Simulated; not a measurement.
An input:

```yaml
crystal:
  lattice:
    - [3.4984435239, 0.0, 0.0]
    - [-1.7492217619, 3.0297409654, 0.0]
    - [0.0, 0.0, 5.7931226488]
  atoms:
    - { symbol: Sb, position: [0.3333333333, 0.6666666667, 0.25] }
    - { symbol: Sb, position: [0.6666666667, 0.3333333333, 0.75] }
hamiltonian:
  xc: pbe
  pseudopotentials:
    kind: paw
    paw:
      Sb: "pseudopotentials/Sb.paw"
basis:
  ecutwfc: 420
  fft_grid_basis: typed
kpoints:
  mp_grid: { grid: [12, 12, 7], shift: [0, 0, 0] }
magnetization:
  spin_polarized: false
scf:
  occupations: { method: fermi_dirac, width: 0.1 }
  lower_state_search: "off"
output:
  stress: true
```

Terminal output

```
Engine: dft, x86_64-unknown-linux-gnu
Pseudopotentials: kind: paw
Pseudopotential: Sb, paw, valence charge 15, recommended cutoff 420 eV (normal) 
Functional definition: PBE
  parameter kappa = 0.804
  parameter beta = 0.06672455060314922
  exchange = pbe_x(kappa = kappa, mu = beta*pi^2/3)
  correlation = pbe_c(beta = beta)
Crystal: 2 atoms, lattice volume = 61.403 Å³
Basis set: ecut = 420 eV, 1189 PW (Γ)
Bands: 19, of which v1, the nominal top of the filled ones, is band 15 counted from 1 (14 counted from 0)
Symmetry: 24 space group operations
Space group: P63/mmc (ITA 194), of the structure as read, at distance tolerance 3.9e-5 Å
k-points: 76 of 1008
Non-local potential: Sb, projectors of the file, l = 0: 2, l = 1: 2, l = 2: 2, l = 3: 2
PAW form: soft (Blöchl's): semilocal exchange-correlation on the pseudo side does not see the compensation charge
PAW one-centre angular grid: Sb, 590 points (default); XC on 64 Gauss nodes
Initial density: superposition of atomic densities (neutral atoms: chi_scale 0, normalization atom), corrected by the library's trained network
Initial wavefunctions: pseudopotential atomic-orbital guess
Functional: x = pbe(κ = 0.804, μ = 0.2195149727645171), c = pbe(β = 0.06672455060314922)
SCF iter   1: F=—  HF=-12968.320260 eV  |F-HF|=—  |Δ(HF+E_count)|=         —  Δρ=1.17e-3  dr2=6.80e-4  ethr=1.77e-3  ⟨swp⟩=5.7  Hψ=6988  notcnv=0
SCF iter   2: F=—  HF=-12968.318785 eV  |F-HF|=—  |Δ(HF+E_count)|=   1.47e-3  Δρ=7.37e-4  dr2=2.66e-4  ethr=2.27e-6  ⟨swp⟩=2.4  Hψ=3206  notcnv=0
SCF iter   3: F=—  HF=-12968.319002 eV  |F-HF|=—  |Δ(HF+E_count)|=   2.17e-4  Δρ=2.93e-4  dr2=5.15e-5  ethr=8.86e-7  ⟨swp⟩=2.0  Hψ=1825  notcnv=0
SCF iter   4: F=—  HF=-12968.319019 eV  |F-HF|=—  |Δ(HF+E_count)|=   1.73e-5  Δρ=1.05e-4  dr2=4.44e-6  ethr=1.72e-7  ⟨swp⟩=2.0  Hψ=1818  notcnv=0
SCF iter   5: F=—  HF=-12968.319019 eV  |F-HF|=—  |Δ(HF+E_count)|=   6.58e-7  Δρ=1.60e-5  dr2=1.38e-7  ethr=1.48e-8  ⟨swp⟩=2.0  Hψ=2585  notcnv=0
SCF iter   6: F=-12968.319019 eV  HF=-12968.319019 eV  |F-HF|=1.67e-9  |Δ(HF+E_count)|=   1.56e-7  Δρ=2.53e-6  dr2=3.18e-9  ethr=3.33e-10  ⟨swp⟩=4.9  Hψ=4612  notcnv=0
SCF 1 converged in 6 iterations: F = -12968.319019 eV  dr2 = 3.18e-9
SCF converged after 6 iterations
Free energy (F): -12968.319019 eV
Harris-Foulkes:  -12968.319019 eV  (|F-HF|=1.67e-9)
Internal energy: -12968.268067 eV  (E = F + TS)
E sigma→0 (E₀):  -12968.293543 eV
Entropy (-TS):   -0.050952 eV (-25.476 meV/atom)
Fermi energy:    9.691796 eV
--- Per-component energies (eV) ---
  E_band       = -344.620052
  E_kinetic    = 409.423124
  E_local      = -3074.513510  (includes V_loc(G=0)·N_el)
  E_nonlocal   = 721.952735
  E_hartree    = 1386.451690
  E_xc         = -275.214131
  E_vxc        = -190.144091  (∫ρ·V_xc dr)
  E_paw        = -9148.052695  (= ΣΔE_a)
  E_vpaw       = -984.241048  (= ΣTr[D̂ρ^β])
  E_aug_tail   = -0.000003  (compensation charges beyond the density's cutoff)
  E_ewald      = -2988.315276
  E_smearing   = -0.050952  (= −TS)
  E_closure    = 0.000000  (closes the sum)
  Σ components = -12968.319019   (vs F -12968.319019, Δ=0.00e0)
--- Stress (GPa, compression-positive) ---
       -5.333701       0.000000       0.000000
        0.000000      -5.333701      -0.000000
        0.000000      -0.000000      -4.455864
  P = ⅓ Tr σ = -5.0411 GPa (-50.411 kbar)
```

Command:

```sh
dft run input.yaml --threads 1 --pin off --max-ram 3584MiB --backend cpu --events-out ev --progress --plain --runs-dir out
```

On 1 thread of Intel(R) Xeon(R) Platinum 8259CL CPU @ 2.50GHz (Skylake/Cascade Lake) (shared host) this took about 4.3 s of wall time and 4.2 s of CPU time.
